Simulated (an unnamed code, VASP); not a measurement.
# O: VASP beside the unnamed code

Wanted: the spread between two codes on one cell, functional and k mesh. The cell is taken from a series of runs on this material, whose earlier steps may have relaxed, scaled, displaced or heated it; both programs get it as it stands.

Calculated with the unnamed code; plane waves, with VASP 6.6.1 beside it; PBEsol and LDA.

## 1. The starting structure

The structure is orthorhombic, space group Pmmm (No. 47). The conventional cell has a = 10.000 Å, b = 10.500 Å, c = 11.000 Å, α = 90.00°, β = 90.00°, γ = 90.00°. Nearest to O lie 1 O at 1.21 Å.

## 2. The unnamed code: relaxation of the atoms, PBEsol

The unnamed code runs on its default PAW (the set named soft_2) files.

A relaxation sums small force errors into a geometry.

input.yaml reads:

```yaml
crystal:
  lattice:
    - [10.0, 0.0, 0.0]
    - [0.0, 10.5, 0.0]
    - [0.0, 0.0, 11.0]
  atoms:
    - { symbol: O, position: [0.5, 0.5, 0.445], spin: 1.0 }
    - { symbol: O, position: [0.5, 0.5, 0.555], spin: 1.0 }
kpoints:
  mp_grid: { grid: [1, 1, 1] }
hamiltonian:
  xc: pbesol
scf:
  occupations: { method: gaussian, width: 0.02 }
output:
  forces: true
  stress: true
  eigenvalues: true
  populations: true
basis:
  ecutwfc: 420.0
magnetization:
  spin_polarized: true
relax:
  adjacent_minimum: "off"
  f_tol: 0.01
  max_steps: 50
```

Run with:

```
$ dft run input.yaml --threads 4 --pin off --max-ram 16384MiB --backend cpu --events-out ev --progress --plain --runs-dir out
```

Numbers of over 12 decimals in the logs are rounded to 6 here.

The program printed:

```text
Warning: output.stress: scf.convergence.dr2_threshold = 1e-7 eV (the SCF's general default) is looser than the 2e-10 eV advised for a printed stress (1e-10 eV for each atom of the cell: 2). What an SCF threshold leaves in a stress goes as its square root, and in the free energy as the threshold itself, and one threshold admits the most on a small cell: [figures from the program's tests cut] Every solve of this run an [...]
The last accepted step is kept in <dir> (removed where the run ends without a failure and the disk answers)
Engine: dft, aarch64-unknown-linux-gnu
Pseudopotentials: kind: paw
Pseudopotential: O, paw, valence charge 6, recommended cutoff 420 eV (normal), O.paw
Functional definition: PBEsol
  exchange = pbesol_x
  correlation = pbesol_c
Crystal: 2 atoms, lattice volume = 1155.000 Å³
Basis set: ecut = 420 eV, 22603 PW (Γ), exchange–correlation on 144×144×150 points (8 copies of the dense FFT grid, shifted against one another)
Bands: 11, of which v1, the nominal top of the filled ones, is band 6 counted from 1 (5 counted from 0)
Symmetry: 8 space group operations
Space group: Pmmm (ITA 47), of the structure as read, at distance tolerance 1.0e-4 Å
Magnetic group: BNS 47.249 (UNI 347), of the structure as read, at distance tolerance 1.0e-4 Å
k-points: 1
Non-local potential: O, projectors of the file, l = 0: 2, l = 1: 2, l = 2: 1
PAW form: soft (Blöchl's): semilocal exchange-correlation on the pseudo side does not see the compensation charge
PAW frozen core: O, regenerated for the run's functional, and the local potential with it (the file was generated under x = pbe(κ = 0.804, μ = 0.219515), c = pbe(β = 0.066725))
PAW one-centre angular grid: O, 110 points (default); XC on 64 Gauss nodes
Initial density: superposition of atomic densities (neutral atoms: chi_scale 0, normalization atom)
Starting moments: Σ|m| = 2 μB on 2 of 2 sites
Initial wavefunctions: pseudopotential atomic-orbital guess
Functional: x = pbesol(κ = 0.804, μ = 0.123457), c = pbesol(β = 0.046)
SCF iter   1: F=—  HF=-1116.431143 eV  |F-HF|=—  |Δ(HF+E_count)|=         —  Δρ=1.12e-2 (↑1.12e-2 ↓6.09e-3)  dr2=5.37e-1  dr2_m=5.27e-1  M=2.000 μB ∫|m|=2.016 μB  β_m=1.00  ethr=3.10e-3  ⟨swp⟩=7.5  Hψ=165  notcnv=0
preconditioner: auto → Resta (q_TF=auto, 1.274 Å⁻¹)  ε∞=1.1  [insulator: Δε(μ)=1.568 eV  Ē_g=11.068 eV  σ=0.020 eV  W_gap=1.00  n_scr=32 (ndim 8)  ℏωp=3.1 eV  f_vac=0.930  D(μ)=0.00/eV (n_scr^D=0)  ε∞_Penn≈1.1  vacuum switching on, ρ_ref=8.9e-3 e/Å³]
spin=Collinear: Resta preconditioning applied to the charge; magnetization (m = ρ↑ − ρ↓) channel mixes plain (no charge-response kernel on spin).
SCF iter   2: F=—  HF=-1116.500981 eV  |F-HF|=—  |Δ(HF+E_count)|=   6.98e-2  Δρ=4.05e-3 (↑4.05e-3 ↓2.90e-3)  dr2=1.67e-1  dr2_m=1.27e-2  M=2.000 μB ∫|m|=2.036 μB  β_m=1.00  ethr=3.10e-3  ⟨swp⟩=2.5  Hψ=51  notcnv=0
SCF iter   3: F=—  HF=-1116.495923 eV  |F-HF|=—  |Δ(HF+E_count)|=   5.06e-3  Δρ=8.81e-4 (↑8.81e-4 ↓7.95e-4)  dr2=5.27e-3  dr2_m=3.95e-4  M=2.000 μB ∫|m|=2.041 μB  β_m=1.00  ethr=1.39e-3  ⟨swp⟩=2.0  Hψ=37  notcnv=0  defer=1
SCF iter   4: F=—  HF=-1116.529333 eV  |F-HF|=—  |Δ(HF+E_count)|=   3.34e-2  Δρ=2.05e-4 (↑2.05e-4 ↓1.61e-4)  dr2=3.61e-4  dr2_m=5.08e-5  M=2.000 μB ∫|m|=2.042 μB  β_m=1.00  ethr=4.39e-5  ⟨swp⟩=3.5  Hψ=58  notcnv=0  defer=1
SCF iter   5: F=—  HF=-1116.547133 eV  |F-HF|=—  |Δ(HF+E_count)|=   1.78e-2  Δρ=9.06e-5 (↑9.06e-5 ↓5.13e-5)  dr2=7.81e-5  dr2_m=1.25e-5  M=2.000 μB ∫|m|=2.043 μB  β_m=0.30  ethr=3.01e-6  ⟨swp⟩=2.0  Hψ=40  notcnv=0  defer=1
Mixer restart at iter 5: flushing history
spin-set hold released at iteration 5 (site moments contracting): the magnetisation degrees of freedom join the quasi-Newton model from the next iteration; the mixer history was flushed
SCF iter   6: F=—  HF=-1116.556499 eV  |F-HF|=—  |Δ(HF+E_count)|=   9.37e-3  Δρ=7.09e-5 (↑7.09e-5 ↓3.79e-5)  dr2=2.55e-5  dr2_m=1.51e-5  M=2.000 μB ∫|m|=2.043 μB  β_m=0.65  ethr=6.51e-7  ⟨swp⟩=2.0  Hψ=42  notcnv=0  defer=1
SCF iter   7: F=—  HF=-1116.565845 eV  |F-HF|=—  |Δ(HF+E_count)|=   9.35e-3  Δρ=2.95e-5 (↑2.95e-5 ↓1.95e-5)  dr2=8.10e-7  dr2_m=6.29e-6  M=2.000 μB ∫|m|=2.044 μB  β_m=0.73  ethr=2.12e-7  ⟨swp⟩=3.5  Hψ=50  notcnv=0  defer=1
SCF iter   8: F=—  HF=-1116.565911 eV  |F-HF|=—  |Δ(HF+E_count)|=   6.57e-5  Δρ=1.04e-5 (↑5.34e-6 ↓1.04e-5)  dr2=2.86e-7  dr2_m=6.29e-7  M=2.000 μB ∫|m|=2.044 μB  β_m=0.82  ethr=6.75e-9  ⟨swp⟩=10.0  Hψ=128  notcnv=0
iter 9 did not close the SCF: its close was put off until two iterations running show no level that it waits for move by more than its bar (scf_convergence_deferred on its scf_iter line)
SCF iter   9: F=-1116.565911 eV  HF=-1116.565911 eV  |F-HF|=1.55e-7  |Δ(HF+E_count)|=   5.24e-7  Δρ=4.26e-6 (↑4.26e-6 ↓7.30e-7)  dr2=1.94e-7  dr2_m=3.49e-8  M=2.000 μB ∫|m|=2.044 μB  β_m=0.71  ethr=2.38e-9  ⟨swp⟩=6.5  Hψ=107  notcnv=0
SCF iter  10: F=-1116.565911 eV  HF=-1116.565911 eV  |F-HF|=4.95e-10  |Δ(HF+E_count)|=   7.09e-8  Δρ=2.35e-7 (↑2.23e-7 ↓2.35e-7)  dr2=6.40e-11  dr2_m=5.04e-10  M=2.000 μB ∫|m|=2.044 μB  ethr=1.62e-9  ⟨swp⟩=2.5  Hψ=75  notcnv=0
SCF 1 converged in 10 iterations: F = -1116.565911 eV  dr2 = 6.40e-11
  greatest PAW one-centre occupation: 0.885 electrons in one spin orbital (limit 2), on the O atom at site 1 (counted from 0), in its partial waves of l = 0
relax step   1: F+E_penalty+E_count = -1116.56591141 eV  Δ(F+E_penalty+E_count) = +0.000e0 eV  max|allowed force component| = 1.001e-2 eV/Å  Δτ_max = 0.0000 Å  (10 SCF iters, dr2 threshold 2.50e-6 eV, accepted)
Initial density: handed on by an earlier stage of this run
Starting moments: Σ|m| = 2 μB on 2 of 2 sites; this step starts from the density that it was given
Initial wavefunctions: those handed on with the density
iter 1 solved again at ethr=5.65e-10 eV; its pass at ethr=3.10e-3 eV (dr2=6.78e-8 eV) is discarded
SCF iter   1: F=—  HF=-1116.565912 eV  |F-HF|=—  |Δ(HF+E_count)|=         —  Δρ=3.13e-6 (↑3.13e-6 ↓2.20e-6)  dr2=9.95e-8  dr2_m=3.05e-8  M=2.000 μB ∫|m|=2.044 μB  β_m=0.30  ethr=5.65e-10  ⟨swp⟩=2.0  Hψ=104  notcnv=0
preconditioner: auto → Resta (q_TF=auto, 1.274 Å⁻¹)  ε∞=1.1  [insulator: Δε(μ)=2.247 eV  Ē_g=11.631 eV  σ=0.020 eV  W_gap=1.00  n_scr=32 (ndim 8)  ℏωp=3.3 eV  f_vac=0.936  D(μ)=0.00/eV (n_scr^D=0)  ε∞_Penn≈1.1  vacuum switching on, ρ_ref=9.8e-3 e/Å³]
spin=Collinear: Resta preconditioning applied to the charge; magnetization (m = ρ↑ − ρ↓) channel mixes plain (no charge-response kernel on spin).
iter 2 did not close the SCF: its close was put off for a magnetic moment that had not settled (scf_convergence_deferred on its scf_iter line)
SCF iter   2: F=-1116.565912 eV  HF=-1116.565912 eV  |F-HF|=2.80e-9  |Δ(HF+E_count)|=   1.71e-8  Δρ=1.88e-6 (↑1.88e-6 ↓1.23e-6)  dr2=1.89e-8  dr2_m=1.55e-8  M=2.000 μB ∫|m|=2.044 μB  β_m=0.45  ethr=5.65e-10  ⟨swp⟩=5.0  Hψ=89  notcnv=0
SCF iter   3: F=-1116.565912 eV  HF=-1116.565912 eV  |F-HF|=2.15e-9  |Δ(HF+E_count)|=   7.53e-9  Δρ=6.67e-7 (↑6.67e-7 ↓3.47e-7)  dr2=6.26e-10  dr2_m=2.40e-9  M=2.000 μB ∫|m|=2.044 μB  ethr=1.57e-10  ⟨swp⟩=2.5  Hψ=76  notcnv=0
SCF 2 converged in 3 iterations: F = -1116.565912 eV  dr2 = 6.26e-10
relax step   2: F+E_penalty+E_count = -1116.56591204 eV  Δ(F+E_penalty+E_count) = -6.334e-7 eV  max|allowed force component| = 2.807e-3 eV/Å  Δτ_max = 0.0000 Å  (3 SCF iters, accepted)
SCF converged after 3 iterations
Magnetization: 2.0000 μB (7.0000 up, 5.0000 down)
Absolute magnetization: 2.0452 μB (∫|ρ↑−ρ↓|, with the PAW one-centre terms)
Spin contamination: 0.0043 ħ² per cell (⟨S²⟩ above its minimum at these occupations)
Per-site moments (μB) at R_I (Å): [(0.551253, 0.499166), (0.551253, 0.499166)]
Free energy (F): -1116.565912 eV
Harris-Foulkes:  -1116.565912 eV  (|F-HF|=2.15e-9)
Internal energy: -1116.565912 eV  (E = F + TS)
E sigma→0 (E₀):  -1116.565912 eV
Fermi energy:    -5.479498 eV
--- Per-component energies (eV) ---
  E_band       = -191.639231
  E_kinetic    = 340.722045
  E_local      = -2142.163751  (includes V_loc(G=0)·N_el)
  E_nonlocal   = 98.606084
  E_hartree    = 880.815588
  E_xc         = -140.797072
  E_vxc        = -180.183283  (∫ρ·V_xc dr)
  E_paw        = -303.597500  (= ΣΔE_a)
  E_vpaw       = -70.255826  (= ΣTr[D̂ρ^β])
  E_aug_tail   = 0.004722  (compensation charges beyond the density's cutoff)
  E_ewald      = 149.773396
  E_core_change = 0.070576  (= ΣΔE_core)
  E_smearing   = -0.000000  (= −TS)
  E_closure    = -0.000000  (closes the sum)
  Σ components = -1116.565912   (vs F -1116.565912, Δ=0.00e0)
--- Forces (eV/Å), atoms counted from 1 ---
  atom   1  O     -0.00000000     0.00000000    -0.00280716
  atom   2  O     -0.00000000     0.00000000     0.00280716
  max |Σ_I F_I| component: 4.34e-19 eV/Å
--- Stress (GPa, compression-positive) ---
       -0.000754       0.000000       0.000000
        0.000000       0.000323       0.000000
        0.000000       0.000000      -0.000278
  P = ⅓ Tr σ = -0.0002 GPa (-0.002 kbar)
--- Band table (eV) ---
  k-point 0 ↑: bands = [... 2 lower, -13.4136, -13.3514, -13.3513, -6.6029, -6.6029, -0.2204, 0.8213, 1.0406, ... 1 higher]
  k-point 0 ↓: bands = [... 2 lower, -12.3520, -11.5234, -11.5233, -4.3561, -4.3561, -0.1202, 1.0020, 1.1105, ... 1 higher]
--- Relaxed structure (2 steps of the walk, 2 accepted, 0 SCFs on fresh bases) ---
  F+E_penalty+E_count = -1116.56591204 eV   max|allowed force component| = 2.807e-3 eV/Å
  atoms:
    - { symbol: O, position: [0.5, 0.5, 0.444996] }
    - { symbol: O, position: [0.5, 0.5, 0.555004] }
--- Löwdin populations: 2 sites ---
  site symbol       q [e]    m [muB]
     0      O      5.9452     0.9953
     1      O      5.9452     0.9953
  spilling = 0.009142 (of n_electrons = 12.000000)
```

Elapsed: 3.5 s, on 4 threads of Arm Neoverse V2, shared host; peak memory 0.77 GiB.

## 3. VASP: relaxation of the atoms, PBEsol

The same cell, functional, mesh and smearing now go to VASP, with its own data sets.

Lines of VASP's logs that name or quote its potential files are left out.

INCAR reads:

```
SYSTEM = O
PREC = Accurate
ENCUT = 520
EDIFF = 1E-07
NELM = 200
ISMEAR = 0
SIGMA = 0.02
LREAL = .FALSE.
ALGO = Normal
GGA = PS
NBANDS = 14
ISPIN = 2
MAGMOM = 0.55 0.55
LORBIT = 11
LWAVE = .FALSE.
LCHARG = .FALSE.
ISIF = 2
IBRION = 2
NSW = 80
EDIFFG = -0.01
LASPH = .TRUE.
GGA_COMPAT = .FALSE.
NELMIN = 4
```

POSCAR reads:

```
O
1.0
   10.0000000000      0.0000000000      0.0000000000
    0.0000000000     10.5000000000      0.0000000000
    0.0000000000      0.0000000000     11.0000000000
O
2
Direct
    0.5000000000      0.5000000000      0.4450000000
    0.5000000000      0.5000000000      0.5550000000
```

KPOINTS reads:

```
Automatic mesh
0
Gamma
1 1 1
0 0 0
```

Potentials, in the order of the species: O (PBE family, release 64).

Run with:

```
$ mpirun -np 1 vasp_gam
```

The program printed:

```text
[banner, memory and clock lines left out]
running    1 mpi-ranks, on    1 nodes
 distrk:  each k-point on    1 cores,    1 groups
 distr:  one band on    1 cores,    1 groups

 POSCAR found type information on POSCAR O
 POSCAR found :  1 types and       2 ions
|                                                                             |
|               ----> ADVICE to this user running VASP <----                  |
|                                                                             |
|     You enforced a specific xc type in the INCAR file but a different       |
|     [... a line on the potential file left out ...]
|     I HOPE YOU KNOW WHAT YOU ARE DOING!                                     |
|                                                                             |

 LDA part: xc-table for (Slater+PW92), standard interpolation
 POSCAR, INCAR and KPOINTS ok, starting setup
 FFT: planning ... GRIDC
 FFT: planning ... GRID_SOFT
 FFT: planning ... GRID
 WAVECAR not read
 entering main loop
       N       E                     dE             d eps       ncg     rms          rms(c)
DAV:   1     0.133387461817E+03    0.13339E+03   -0.28103E+03    72   0.451E+02
DAV:   2     0.382388380101E+02   -0.95149E+02   -0.91873E+02    92   0.807E+01
DAV:   3    -0.701504853857E+01   -0.45254E+02   -0.44428E+02    82   0.806E+01
DAV:   4    -0.100293708660E+02   -0.30143E+01   -0.30138E+01    80   0.244E+01
DAV:   5    -0.100675578725E+02   -0.38187E-01   -0.38187E-01    72   0.281E+00    0.795E+00
DAV:   6    -0.860389845139E+01    0.14637E+01   -0.26819E+00    56   0.970E+00    0.319E+00
DAV:   7    -0.958371198720E+01   -0.97981E+00   -0.54833E-01    56   0.435E+00    0.147E+00
DAV:   8    -0.100854386429E+02   -0.50173E+00   -0.24073E-01    62   0.235E+00    0.563E-01
DAV:   9    -0.101894982899E+02   -0.10406E+00   -0.17511E-02    56   0.791E-01    0.242E-01
DAV:  10    -0.102564927611E+02   -0.66994E-01   -0.51441E-03    56   0.364E-01    0.824E-02
DAV:  11    -0.102642363504E+02   -0.77436E-02   -0.33557E-04    56   0.103E-01    0.314E-02
DAV:  12    -0.102655004971E+02   -0.12641E-02   -0.64863E-05    56   0.439E-02    0.148E-02
DAV:  13    -0.102657609002E+02   -0.26040E-03   -0.22773E-05    56   0.279E-02    0.463E-03
DAV:  14    -0.102659130886E+02   -0.15219E-03   -0.56039E-06    56   0.130E-02    0.319E-03
[...]
DAV:  19    -0.102662882495E+02   -0.13000E-04   -0.26655E-07    56   0.228E-03    0.347E-04
DAV:  20    -0.102662975788E+02   -0.93293E-05   -0.16394E-07    56   0.179E-03    0.171E-04
DAV:  21    -0.102663002502E+02   -0.26714E-05   -0.35969E-08    56   0.840E-04    0.123E-04
DAV:  22    -0.102663015139E+02   -0.12637E-05   -0.16707E-08    56   0.578E-04    0.549E-05
DAV:  23    -0.102663021603E+02   -0.64636E-06   -0.58939E-09    56   0.406E-04    0.307E-05
DAV:  24    -0.102663023128E+02   -0.15257E-06    0.12950E-09    62   0.203E-04    0.209E-05
DAV:  25    -0.102663024205E+02   -0.10765E-06   -0.55735E-10    56   0.219E-04    0.124E-05
DAV:  26    -0.102663024743E+02   -0.53853E-07    0.20509E-09    56   0.129E-04
   1 F= -.10266302E+02 E0= -.10266302E+02  d E =-.102663E+02  mag=     2.0000
[...]
2 F= -.98905972E+01 E0= -.98905972E+01  d E =0.375705E+00  mag=     2.0000
[...]
3 F= -.10277916E+02 E0= -.10277916E+02  d E =-.116136E-01  mag=     2.0000
 curvature:  -0.10 expect dE=-0.226E-04 dE for cont linesearch -0.226E-04
 ZBRENT: interpolating
 opt :   0.1292  next Energy=   -10.277931 (dE=-0.116E-01)
 bond charge predicted
       N       E                     dE             d eps       ncg     rms          rms(c)
DAV:   1    -0.102779314896E+02   -0.15480E-04   -0.11760E-03    56   0.244E-01    0.133E-02
DAV:   2    -0.102779212227E+02    0.10267E-04   -0.16667E-05    56   0.330E-02    0.601E-03
DAV:   3    -0.102779297271E+02   -0.85044E-05   -0.95068E-07    56   0.817E-03    0.264E-03
DAV:   4    -0.102779308861E+02   -0.11590E-05   -0.33418E-07    56   0.409E-03    0.928E-04
DAV:   5    -0.102779314167E+02   -0.53054E-06   -0.36258E-08    56   0.179E-03    0.472E-04
DAV:   6    -0.102779319540E+02   -0.53730E-06   -0.13880E-08    56   0.112E-03    0.126E-04
DAV:   7    -0.102779320291E+02   -0.75161E-07    0.14439E-09    56   0.344E-04
   4 F= -.10277932E+02 E0= -.10277932E+02  d E =-.116296E-01  mag=     2.0000
 curvature:  -0.06 expect dE=-0.596E-07 dE for cont linesearch -0.596E-07
 trial: gam= 0.00000 g(F)=  0.923E-06 g(S)=  0.000E+00 ort =-0.413E-03 (trialstep = 0.826E+00)
 search vector abs. value=  0.923E-06
 reached required accuracy - stopping structural energy minimisation
```

Parts of OUTCAR (step 3):

```text
ion  position               nearest neighbor table
   1  0.500  0.500  0.445-   2 1.21
   2  0.500  0.500  0.555-   1 1.21

  LATTYP: Found a simple orthorhombic cell.
 ALAT       =    10.0000000000
 B/A-ratio  =     1.0500000000
 C/A-ratio  =     1.1000000000

 Subroutine GETGRP returns: Found  8 space group operations
 (whereof  8 operations were pure point group operations)

The static configuration has the point symmetry D_2h.

 Found      1 irreducible k-points:

   k-points           NKPTS =      1   k-points in BZ     NKDIM =      1   number of bands    NBANDS=     14

   dimension x,y,z NGX =    80 NGY =   80 NGZ =   84
   dimension x,y,z NGXF=   160 NGYF=  160 NGZF=  168

   ENCUT  =  520.0 eV  38.22 Ry    6.18 a.u.  18.59 19.52 20.45*2*pi/ulx,y,z

   NELECT =      12.0000    total number of electrons

 k-points in reciprocal lattice and weights: Automatic mesh
   0.00000000  0.00000000  0.00000000       1.000

 average (electrostatic) potential at core
       1 -83.5169       2 -83.5169

 E-fermi :  -6.6677

 spin component 1
 k-point     1 :       0.0000    0.0000    0.0000
  band No.  band energies     occupation
    ...
      3     -13.3661      1.00000
      4     -13.2662      1.00000
      5     -13.2662      1.00000
      6      -6.8041      1.00000
      7      -6.8041      1.00000
      8      -0.2452      0.00000
      9       0.7483      0.00000
     10       1.0297      0.00000
     11       1.0601      0.00000
     12       1.1759      0.00000
    ...

 spin component 2
 k-point     1 :       0.0000    0.0000    0.0000
  band No.  band energies     occupation
      1     -31.2802      1.00000
      2     -18.6116      1.00000
      3     -12.3458      1.00000
      4     -11.4280      1.00000
      5     -11.4280      1.00000
      6      -4.5429      0.00000
      7      -4.5429      0.00000
      8      -0.1517      0.00000
      9       0.9509      0.00000
     10       1.0897      0.00000
    ...

  Total       -0.0703831     -0.0729470     -0.0782897      0.0000000      0.0000000      0.0000000
  in kB       -0.0976330     -0.1011897     -0.1086008      0.0000000      0.0000000      0.0000000
  external PRESSURE =      -0.1024745 kB  Pullay stress =       0.0000000 kB

  energy-cutoff  :      520.00
  volume of cell :     1155.00
      direct lattice vectors                 reciprocal lattice vectors
    10.000000000  0.000000000  0.000000000     0.100000000  0.000000000  0.000000000
     0.000000000 10.500000000  0.000000000     0.000000000  0.095238095  0.000000000
     0.000000000  0.000000000 11.000000000     0.000000000  0.000000000  0.090909091

 POSITION                                       TOTAL-FORCE (eV/Angst)
 -----------------------------------------------------------------------------------
      5.00000      5.25000      4.88639         0.000000     -0.000000      0.003093
      5.00000      5.25000      6.11361         0.000000      0.000000     -0.003093
 -----------------------------------------------------------------------------------
    total drift:                                0.000000     -0.000000      0.000000

  FREE ENERGIE OF THE ION-ELECTRON SYSTEM (eV)
  ---------------------------------------------------
  free  energy   TOTEN  =       -10.2779320291 eV

  energy  without entropy=      -10.2779320291  energy(sigma->0) =      -10.27793203

 reached required accuracy - stopping structural energy minimisation

 total charge
# of ion       s       p       d       tot
------------------------------------------
    1        1.609   3.281   0.000   4.890
    2        1.609   3.281   0.000   4.890
--------------------------------------------------
tot          3.217   6.563   0.000   9.780

 magnetization (x)
# of ion       s       p       d       tot
------------------------------------------
    1        0.009   0.800   0.000   0.809
    2        0.009   0.800   0.000   0.809
--------------------------------------------------
tot          0.018   1.600   0.000   1.618
```

## 4. Comparison

Known differences besides the potentials themselves: VASP starts from the moments at which the unnamed code ended; the cutoff is 420 eV in the unnamed code and 520 eV in VASP; the unnamed code makes its cores anew for this functional, VASP keeps those of its PBE data sets; site moments are counted in spheres of each program's own size. Total energies have different zeros and are not compared.

Both answers:

```csv
quantity,unnamed code,VASP,difference
volume (Å³),1155.00,1155.00,+0.00 %
"edge a after relaxation, in the typed setting (Å)",10.000,10.000,+0.00 %
"edge b after relaxation, in the typed setting (Å)",10.500,10.500,+0.00 %
"edge c after relaxation, in the typed setting (Å)",11.000,11.000,+0.00 %
total moment (μB),2.00,2.00,0.00
moment on O1 (μB),0.55,0.81,-0.26
moment on O2 (μB),0.55,0.81,-0.26
```

(Continued in part 2 of 2.)

[Lines on the potential files, build, host, timing and source positions are cut from VASP's logs without a mark.]

[Logs are printed without paths, hosts, clocks, repeated set-up lines and the standing remarks that a program may print on its own settings, such as how far it seeks lower states.]

[Hosts, paths, dates, database ids (printed as entryN), source tags and the programs' standing remarks are cut or masked in the printed files.]

[VASP runs that did not converge can be left out without a line of their own.]
